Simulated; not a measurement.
Method: DFT PBE, scalar-relativistic, plane waves, PAW. All cells share a 420 eV cutoff and Γ-centred k meshes spaced at most about 0.3 Å⁻¹ (2π included). No spin polarisation.

Temperature and zero-point effects are left out.

Compare these two cells of Be₃Se₂O, each relaxed at this level.

A.

```xyz
12
Lattice="5.0735 -2.8700 0.0000 5.0735 2.8700 0.0000 0.0000 0.0000 5.4420" Properties=species:S:1:pos:R:3 pbc="T T T"
Be    6.4317   -1.1745    4.9709
Be    3.7153   -1.1745    4.9709
Be    5.0735    2.2422    4.5068
Be    6.4317    1.1745    2.2499
Be    3.7153    1.1745    2.2499
Be    5.0735   -2.2422    1.7858
Se    6.6928   -1.0073    2.7602
Se    6.6928    1.0073    0.0392
Se    3.4542    1.0073    0.0392
Se    3.4542   -1.0073    2.7602
O     5.0735   -2.0284    5.4409
O     5.0735    2.0284    2.7199
```

B.

```xyz
6
Lattice="-1.6994 1.6994 6.9235 1.6994 -1.6994 6.9235 1.6994 1.6994 -6.9235" Properties=species:S:1:pos:R:3 pbc="T T T"
Be    1.6994    0.0000    3.4618
Be    0.0000    1.6994    0.7222
Be    0.0000    1.6994    6.2014
Se    0.0000    0.0000    4.8107
Se    0.0000    0.0000    9.0364
O     0.0000    0.0000    0.0000
```

**Question.** Which would you expect to be lower, and how large is the difference?

**Answer.** A is lower, by 131 meV/atom. A has Se and O ordered on wurtzite sites, space group Cmc2_1 (No. 36), 13.2 Å³/atom and a gap of 3.04 eV on its mesh; B has Se and O ordered on zinc blende sites, space group I-4m2 (No. 119), 13.3 Å³/atom and a gap of 2.04 eV. In A, Be on a site of symmetry 1 has 1 O at 1.67 Å and 3 Se at 2.23–2.26 Å; Se is surrounded by 4 Be at 2.23–2.26 Å; O is surrounded by 4 Be at 1.67–1.80 Å; 1 more site not described. In B, around Be on a site of symmetry -4m2 lie 4 Se at 2.17 Å; Se is surrounded by 4 Be at 2.17–2.20 Å; around O lie 4 Be at 1.85 Å; 1 more site not described. Both come from invented guesses. The lowest form computed isn't among them: it has space group P1 (No. 1), 27.2 Å³/atom and lies 26 meV/atom below the best shown.

Kohn–Sham gaps at this level usually fall short of measured ones. Cells relaxed within their symmetry can be saddle points. Some candidate types were left out of the draw beforehand, so a known form may be missing.
